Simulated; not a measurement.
Theory: DFT PBE, scalar-relativistic, plane waves, PAW. All cells share a 420 eV cutoff and Γ-centred k meshes spaced at most about 0.3 Å⁻¹ (about 0.25 or finer for metals, 2π included). No spin polarisation in the final relaxations.

Temperature and zero-point effects are left out.

Compare these two cells of CaIr2, each relaxed at this level.

A. Space group P4/mmm (No. 123), tetragonal, a = 3.627 Å, c = 4.916 Å. Around Ca lie 8 Ir at 3.05 Å and 4 Ca at 3.63 Å; Ir is surrounded by 4 Ir at 2.56 Å and 4 Ca at 3.05 Å.

B. Space group P-3m1 (No. 164), trigonal, a = 2.884 Å, c = 7.131 Å. Around Ca lie 6 Ca at 2.88 Å and 6 Ir at 2.99 Å; around Ir lie 9 Ir at 2.74–2.88 Å and 3 Ca at 2.99 Å.

**Question.** Which form is favoured at zero pressure, and by what margin per atom?

**Answer.** A is lower, by 274 meV/atom. A has space group P4/mmm (No. 123), 21.6 Å³/atom and no gap on its mesh; B has space group P-3m1 (No. 164), 17.1 Å³/atom and no gap. Counting all near atoms (those within 1.25 times the shortest distance at each site; a plus sign parts nearer from farther groups), A has Ca 8+4, Ir 4+4 and B has Ca 12, Ir 12. The lower one is the more open, so pressure narrows the difference. Even the lower one lies +0.09 eV/atom against the reference forms of the elements (uncorrected), so neither is stable at this level. Both come from invented guesses. A third cell relaxed alike, in P6/mmm, lies 231 meV/atom below the lower of the two.

Spin–orbit coupling, which can matter for Ir, is left out. Cells relaxed within their symmetry can be saddle points.

Cost: 3 of the runs behind this (PBE cell relaxation; inputs of 3 atoms) took 38 s to 4 min of wall time each, on one thread of Arm Neoverse V2. Launch command: `dft run input.yaml --threads 1 --pin off --max-ram 2560MiB --backend cpu --events-out ev --progress --plain --runs-dir out`. The hosts were shared with other jobs. The program was a development build.
